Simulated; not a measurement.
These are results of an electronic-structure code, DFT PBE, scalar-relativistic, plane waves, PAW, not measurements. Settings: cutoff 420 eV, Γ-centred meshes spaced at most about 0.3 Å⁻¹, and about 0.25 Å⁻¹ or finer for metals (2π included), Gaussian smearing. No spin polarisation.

Each guess is relaxed in cell and atoms at zero pressure, on a coarse mesh first where it starts far from rest and then on a converged one. The steps can't lower the symmetry of the start, but it can rise. Energies are static (0 K, no zero-point motion).

Two unrelaxed guesses for Sr₃CuH₂:

Guess 1.

```cif
data_structure
_symmetry_space_group_name_H-M 'P6/mmm'
_symmetry_Int_Tables_number 191
_cell_length_a 6.1011
_cell_length_b 6.1011
_cell_length_c 3.5808
_cell_angle_alpha 90.000
_cell_angle_beta 90.000
_cell_angle_gamma 120.000
_cell_volume 115.43
loop_
_atom_site_label
_atom_site_type_symbol
_atom_site_symmetry_multiplicity
_atom_site_Wyckoff_symbol
_atom_site_fract_x
_atom_site_fract_y
_atom_site_fract_z
_atom_site_occupancy
Sr1 Sr 3 f 0.00000 0.50000 0.00000 1
Cu1 Cu 1 b 0.00000 0.00000 0.50000 1
H1 H 2 d 0.66667 0.33333 0.50000 1
```

Guess 2.

```cif
data_structure
_symmetry_space_group_name_H-M 'P-6m2'
_symmetry_Int_Tables_number 187
_cell_length_a 4.1739
_cell_length_b 4.1739
_cell_length_c 8.2921
_cell_angle_alpha 90.000
_cell_angle_beta 90.000
_cell_angle_gamma 120.000
_cell_volume 125.11
loop_
_atom_site_label
_atom_site_type_symbol
_atom_site_symmetry_multiplicity
_atom_site_Wyckoff_symbol
_atom_site_fract_x
_atom_site_fract_y
_atom_site_fract_z
_atom_site_occupancy
Sr1 Sr 1 b 0.00000 0.00000 0.50000 1
Sr2 Sr 1 c 0.33333 0.66667 0.00000 1
Sr3 Sr 1 d 0.33333 0.66667 0.50000 1
Cu1 Cu 1 a 0.00000 0.00000 0.00000 1
H1 H 2 i 0.66667 0.33333 0.24507 1
```

Problem. Do they relax into the same structure? If not, which is lower?

Solution. No. Guess 1 ends lower, by 0.65 eV/atom. Guess 1: P6/mmm at 19.2 Å³/atom → P6/mmm at 23.9 Å³/atom; Guess 2: P-6m2 at 20.9 Å³/atom → P-6m2 at 30.6 Å³/atom. Counting H atoms around Cu and Sr (those within 1.25 times the shortest such distance or 1.15 times the sum of covalent radii; the shortest distance is added where it is long for a bond; a slash parts the counts of unlike sites), the end of guess 1 has Sr 4, Cu 6 from 4.0 Å and the end of guess 2 has Sr 6 from 3.3 Å/6 from 4.0 Å, Cu 6 from 4.0 Å. End of guess 1. Conventional cell: a = 6.971 Å, c = 3.413 Å. Sr is surrounded by 4 H at 2.64 Å, 6 Sr at 3.41–3.49 Å and 4 Cu at 3.88 Å; Cu has 2 Cu at 3.41 Å and 12 Sr at 3.88 Å; H has 6 Sr at 2.64 Å. End of guess 2. Conventional cell: a = 5.460 Å, c = 7.116 Å. Sr on its first site has 3 Sr at 3.15 Å, 6 H at 3.34 Å and 2 Cu at 3.56 Å; around Cu lie 3 Sr at 3.15 Å, 2 Sr at 3.56 Å and 6 H at 4.00 Å; H is surrounded by 1 H at 2.20 Å, 6 Sr at 3.34 Å, 3 Sr at 4.00 Å and 3 Cu at 4.00 Å; 2 more sites not described.

Ends held by symmetry can be saddle points. Neither end is the lowest form computed: that has space group P-62m (No. 189) and lies 104 meV/atom below the better end. Even the lowest of the cells shown lies +0.13 eV/atom against the elements. With hydrogen, zero-point motion can shift such differences by 10 meV/atom or more. Some types were kept out of the candidates beforehand, so the set may lack a known form.
